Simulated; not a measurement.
## ScAs (rocksalt structure)

**The experiment.** The Crystallography Open Database holds a cell as deposited of cubic ScAs (space group Fm-3m), temperature not stated (1977): a = 5.464 Å, 20.39 Å³/atom.

Computed with an electronic-structure code (plane waves, PAW, 500 eV cutoff): r²SCAN, scalar-relativistic, no spin polarisation, Γ-centred 10×10×10 mesh, 0.05 eV Gaussian smearing; PAW files: the program's generated set soft_2.

```
Sc As
1.0
     0.00000    2.73792    2.73792
     2.73792    0.00000    2.73792
     2.73792    2.73792    0.00000
Sc As
1 1
Direct
  0.50000 0.50000 0.50000
  0.00000 0.00000 0.00000
```

The start was a prototype's sites filled with these elements; the Crystallography Open Database holds the compound in this structure.

The cell above was scaled in volume, its shape and atoms being fixed by the lattice's symmetry. Energies are counted from the cell above.

The cell is relaxed to zero pressure at this level.

```csv
V (Å³/atom),ΔE (meV/atom),P (GPa)
19.70,9.9,4.0
20.11,2.4,1.9
20.52,0.0,0.0
20.93,2.3,-1.7
21.34,8.8,-3.3
21.96,25.7,-5.4
```

What do the points give for the equilibrium volume, the bulk modulus and its pressure derivative (third-order Birch–Murnaghan)?

V0 = 20.52 Å³/atom, B0 = 91 GPa, B0′ = 3.5.

B0·V0 = 90.9 GPa × 20.52 Å³ = 11.64 eV/atom sets the scale: near the minimum ΔE ≈ ½ B0 V0 x², with x = V/V0 − 1, and a pressure of 0.9 GPa squeezes the volume by about 1 %. At the ends of the curve: x = −4.0 % predicts 9.3 meV/atom and the run gives 9.9; x = +7.0 % predicts 28.5 meV/atom and the run gives 25.7. Compression costs more and expansion less than the parabola says, since the crystal stiffens as it shrinks; B0′ measures that.

**Comparison.** The computed cell (5.476 Å, 20.52 Å³/atom) differs from the database's by +0.7 % in volume, about +0.2 % in length. The static lattice lacks zero-point motion and thermal expansion, roughly 0.7 to 1.7 % in volume at 300 K (room temperature assumed) by Grüneisen's rule, γ·3k_BT/(B0·V0) with γ of 1 to 2.5, so this level's own overestimate is larger than the figure, nearer 1.3 to 2.3 %. The run is a metal.

Cost: 6 of the runs behind this (r2SCAN single point; inputs of 2 atoms) took 4.5 to 19 s of wall time each (median 5.1 s), on 2 threads (processor not recorded). The program was a development build.
